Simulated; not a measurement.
Below is a relaxed structure of Si₄W. The cell was found from a structure generator's guess, not taken from experiment.

Computed with an electronic-structure code, DFT PBE, scalar-relativistic, plane waves, PAW. Cutoff 420 eV, Γ-centred mesh, Gaussian smearing, no spin polarisation.

```
CELL_PARAMETERS angstrom
-2.57273 2.57273 3.08530
2.57273 -2.57273 3.08530
2.57273 2.57273 -3.08530
ATOMIC_POSITIONS crystal
Si 0.16426 0.16426 0.63366
Si 0.83574 0.46939 0.00000
Si 0.53061 0.53061 0.36634
Si 0.46939 0.83574 0.00000
W 0.00000 0.00000 0.00000
```

Formation energies are uncorrected and refer to the elements' standard structures at the same level.

(1) Find its symmetry and describe it.

(2) What is its formation energy per atom?

(3) Is it a metal?

Results:

(1) I-42m (No. 121). Conventional cell: a = 5.145 Å, c = 6.171 Å. Si has 2 W at 2.49–2.52 Å, 3 Si at 2.66–2.67 Å, 4 Si at 2.92 Å and 2 Si at 3.23 Å; W has 8 Si at 2.49–2.52 Å.

(2) +0.22 eV/atom. A positive value: parting into the elements would lower its energy.

(3) Yes, bands cross the Fermi level on the 8×8×8 mesh.

The last run used an 8×8×8 mesh for its 5-atom cell and Gaussian smearing of 0.10 eV. These runs have no spin–orbit coupling, which can matter for W. A structure relaxed within its symmetry needn't be a true minimum. Another cell of the same search, in Ccce, lies 148 meV/atom lower, so this cell isn't the stable form at this level.

Timing: 3 of the runs behind this (PBE cell relaxation; inputs of 5 to 10 atoms) needed 40 to 97 s of wall time each, on one thread of Arm Neoverse V2. Launch command: `dft run input.yaml --threads 1 --pin off --max-ram 2560MiB --backend cpu --events-out ev --progress --plain --runs-dir out`. The hosts were shared, so the times are rough. The program was a development build.
